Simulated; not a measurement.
The calculation used an electronic-structure code, DFT PBE, scalar-relativistic, plane waves, PAW. Settings: cutoff 420 eV, Γ-centred meshes spaced at most about 0.3 Å⁻¹, and about 0.25 Å⁻¹ or finer for metals (2π included), Gaussian smearing. No spin polarisation.

These are static total energies at zero pressure.

Problem. Order these relaxed structures of Li2B by energy, lowest first, with the energy over the lowest of them.
1. Space group I4_1/amd (No. 141), tetragonal, a = 8.292 Å, c = 2.102 Å. Li has 2 Li at 2.10 Å, 2 B at 2.22 Å and 2 B at 2.45 Å; B is surrounded by 2 B at 2.10 Å, 4 Li at 2.22 Å and 4 Li at 2.45 Å.
2. Space group P6/mmm (No. 191), hexagonal, a = 3.870 Å, c = 2.054 Å. Li has 2 Li at 2.05 Å, 3 Li at 2.23 Å and 6 B at 2.46 Å; around B lie 2 B at 2.05 Å and 12 Li at 2.46 Å.
3. Space group Fm-3m (No. 225), cubic, a = 5.471 Å. Li has 4 B at 2.37 Å and 6 Li at 2.74 Å; around B lie 8 Li at 2.37 Å.

Solution. 2 (0 meV/atom), 1 (124 meV/atom), 3 (439 meV/atom). Forms: cell 2 P6/mmm; cell 1 I4_1/amd; cell 3 anti-fluorite type, Fm-3m. Counting B atoms around Li (those within 1.25 times the shortest such distance or 1.15 times the sum of covalent radii; a plus sign parts nearer from farther groups): cell 2 has Li 6; cell 1 has Li 2+2; cell 3 has Li 4. All come from invented guesses. The lowest form computed isn't among them: it has space group I4/mcm (No. 140), 11.1 Å³/atom and lies 0.32 eV/atom below the best shown. Even the lowest of the cells shown lies +0.36 eV/atom against the elements.

Cells relaxed within their symmetry can be saddle points. Some candidate types were left out of the draw beforehand, so a known form may be missing.
